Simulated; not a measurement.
# CuS: the cost of one run

Computed with an electronic-structure code (DFT PBE+U (U_eff = 1 eV on Cu d), plane waves, PAW, unless a step's input says otherwise).

## 1. The structure to begin with

Symmetry: Fm-3m, No. 225, cubic system. Conventional cell: a = 5.194 Å, b = 5.194 Å, c = 5.194 Å, α = 90.00°, β = 90.00°, γ = 90.00°. Cu (site symmetry m-3m) has 6 S at 2.60 Å in its first shell of neighbours. S (site symmetry m-3m) is surrounded by 6 Cu at 2.60 Å.

As a file:

```cif
data_structure
_symmetry_space_group_name_H-M 'P 1'
_symmetry_Int_Tables_number 1
_cell_length_a 3.6728
_cell_length_b 3.6728
_cell_length_c 3.6728
_cell_angle_alpha 60.000
_cell_angle_beta 60.000
_cell_angle_gamma 60.000
_cell_volume 35.03
loop_
_atom_site_label
_atom_site_type_symbol
_atom_site_fract_x
_atom_site_fract_y
_atom_site_fract_z
_atom_site_occupancy
Cu1 Cu 0.50000 0.50000 0.50000 1
S1 S 0.00000 0.00000 0.00000 1
```

Magnetic order typed: ferromagnetic.

An earlier series on this cell reached its lowest free state from «random orbitals: drawn by pairs, first filling», perhaps among other starts.

## 2. Random orbitals: single harmonics, second filling

Input file input.yaml:

```yaml
crystal:
  lattice:
    - [0.0, 2.59708659, 2.59708659]
    - [2.59708659, 0.0, 2.59708659]
    - [2.59708659, 2.59708659, 0.0]
  atoms:
    - { symbol: Cu, position: [0.5, 0.5, 0.5], spin: 1.0 }
    - { symbol: S, position: [0.0, 0.0, 0.0] }
basis:
  ecutwfc: 420
  ecutrho_ratio: 4
kpoints:
  mp_grid: { grid: [6, 6, 6] }
hamiltonian:
  xc: pbe
  hubbard:
    sites:
      - { site: 0, l: d, u_eff: 1.0, starting_ns: [{ spin: up, occupation_matrix: s0up }, { spin: down, occupation_matrix: s0down }] }
    occupation_matrices:
      s0up:
        matrix:
          - [0.97, 0.0, 0.0, 0.0, 0.0]
          - [0.0, 0.97, 0.0, 0.0, 0.0]
          - [0.0, 0.0, 0.97, 0.0, 0.0]
          - [0.0, 0.0, 0.0, 0.97, 0.0]
          - [0.0, 0.0, 0.0, 0.0, 0.97]
      s0down:
        matrix:
          - [0.97, 0.0, 0.0, 0.0, 0.0]
          - [0.0, 0.97, 0.0, 0.0, 0.0]
          - [0.0, 0.0, 0.02, 0.0, 0.0]
          - [0.0, 0.0, 0.0, 0.97, 0.0]
          - [0.0, 0.0, 0.0, 0.0, 0.97]
    ns_hold: { iters: 12 }
scf:
  occupations: { method: gaussian, width: 0.05 }
  lower_state_search: "off"
  max_iter: 150
output:
  forces: true
  stress: true
  eigenvalues: true
  populations: true
  hubbard: { sites: [{ site: 0, l: d }] }
magnetization:
  spin_polarized: true
```

The typed matrices put 0.97 on the chosen orbitals and 0.02 on the others, and are held for 12 cycles.

Command:

```
$ dft run input.yaml --threads 2 --pin off --max-ram 3072MiB --backend cpu --events-out ev --progress --plain --runs-dir out
```

Q: Estimate wall time and peak memory on 2 threads of Intel Xeon 6975P-C (Granite Rapids), shared host.

About 1.8 s, with a peak of 0.38 GiB.
